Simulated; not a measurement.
The guess for Zr3PdSe4 was proposed by analogy with related compounds (P-6m2, No. 187). Its size is a guess.

```cif
data_structure
_symmetry_space_group_name_H-M 'P-6m2'
_symmetry_Int_Tables_number 187
_cell_length_a 7.4000
_cell_length_b 7.4000
_cell_length_c 3.5900
_cell_angle_alpha 90.000
_cell_angle_beta 90.000
_cell_angle_gamma 120.000
_cell_volume 170.25
loop_
_atom_site_label
_atom_site_type_symbol
_atom_site_symmetry_multiplicity
_atom_site_Wyckoff_symbol
_atom_site_fract_x
_atom_site_fract_y
_atom_site_fract_z
_atom_site_occupancy
Zr1 Zr 3 j 0.00000 0.50000 0.00000 1
Pd1 Pd 1 a 0.00000 0.00000 0.00000 1
Se1 Se 3 k 0.16667 0.83333 0.50000 1
Se2 Se 1 f 0.66667 0.33333 0.50000 1
```

All numbers below come from an electronic-structure code, DFT PBE, scalar-relativistic, plane waves, PAW. Cutoff 420 eV, Gaussian smearing, Γ-centred meshes. Cell and atoms relax first on a coarse mesh, the cell is then made exact in the group found at 0.06 to 0.08 Å, and last on a converged mesh; the steps can't lower the symmetry of their start. No spin polarisation.

A guess keeps its type if space group and coordination stay and the shape of the cell changes little (axis ratios within about 15 %, angles within 6°); the volume may change.

Question: Does this structure survive the relaxation?

Answer: It keeps its type. The symmetry stays P-6m2 (No. 187). The volume per atom shrinks by 4.7 %, from 21.3 to 20.3 Å³. The shortest distance goes from 2.79 Å (Pd–Se and Zr–Se) to 2.72 Å (Zr–Se). The ratio c/a of the conventional cell changes by a factor of 1.05. Counting neighbours within 15 % of an atom's shortest distance, the start has Pd 6, Se 6, Zr 6 and the end Pd 6, Se 6, Zr 6.

The zero of energy is the elements' standard structures at the same level; no fitted shifts are applied.

Question: At what energy does it end?

Answer: −1.05 eV/atom. A negative formation energy is needed for stability but isn't enough: competing phases decide.

The last run used a 6×6×8 mesh (in the run's order of axes) for its 8-atom cell and Gaussian smearing of 0.10 eV. The reference form of Se is held partly by dispersion forces, which this level lacks. A structure relaxed within its symmetry needn't be a true minimum.

Wall-clock times with 8 atoms in the input, where recorded: PBE single point (2 runs), 45 s each; PBE cell relaxation (2 runs), 24 s to 3 min each. They ran on one thread of Arm Neoverse V2. Launch command: `dft run input.yaml --threads 1 --pin off --max-ram 2560MiB --backend cpu --events-out ev --progress --plain --runs-dir out`. The times give a sense of scale, and aren't a controlled comparison. The hosts were shared, so the times are rough. The program was a development build.
